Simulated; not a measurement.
**Is this Ta₂H₃ structure stable?**

The structure comes from a generated guess, relaxed at this level; another structure or a mixture of phases may lie lower.

Theory: DFT PBE, scalar-relativistic, plane waves, PAW. The final run on the 5-atom cell used 420 eV, a Γ-centred 12×12×8 mesh, 0.10 eV smearing and no spin polarisation.

```yaml
crystal:
  lattice:
    - [3.06348, 0.00000, 0.00000]
    - [-1.53174, 2.65305, 0.00000]
    - [0.00000, 0.00000, 5.36686]
  atoms:
    - { symbol: Ta, position: [0.66667, 0.33333, 0.76639] }
    - { symbol: Ta, position: [0.33333, 0.66667, 0.23361] }
    - { symbol: H, position: [0.66667, 0.33333, 0.39277] }
    - { symbol: H, position: [0.33333, 0.66667, 0.60723] }
    - { symbol: H, position: [0.00000, 0.00000, 0.00000] }
```

Energies over the elements count from the elements' standard structures at the same level (H₂ as a molecule), with no fitted energy shifts.

Problem. These tests were run: energy against the elements; phonons on a 3×3×1 q mesh. What do they show?

Solution.

```json
{"test": "energy against the elements", "result": "−0.09 eV/atom"}
{"test": "phonons on a 3×3×1 q mesh", "result": "no imaginary mode on the mesh"}
```

It fails none of these tests. Whether a mixture of other phases lies lower isn't tested here.

These runs have no spin–orbit coupling, which can matter for Ta. The cell is a metal run without spin; a magnetic state may lie lower. With hydrogen, zero-point motion can shift formation energies by some tens of meV/atom. The run for the phonons used a 12×12×8 k mesh and Fermi–Dirac smearing of 0.15 eV.

Wall times, where recorded: PBE single point (5 atoms), 1.2 s; PBE cell relaxation (2 runs, 5 atoms), 10 to 26 s each; PBE phonon run, 8.8 min. They ran on one thread of Intel Xeon at 2.8 GHz (Skylake/Cascade Lake). Launch command: `dft run input.yaml --threads 1 --pin off --max-ram 2560MiB --backend cpu --events-out ev --progress --plain --runs-dir out`. The times give a sense of scale, and aren't a controlled comparison. The hosts were shared, so the times are rough. The program was a development build.
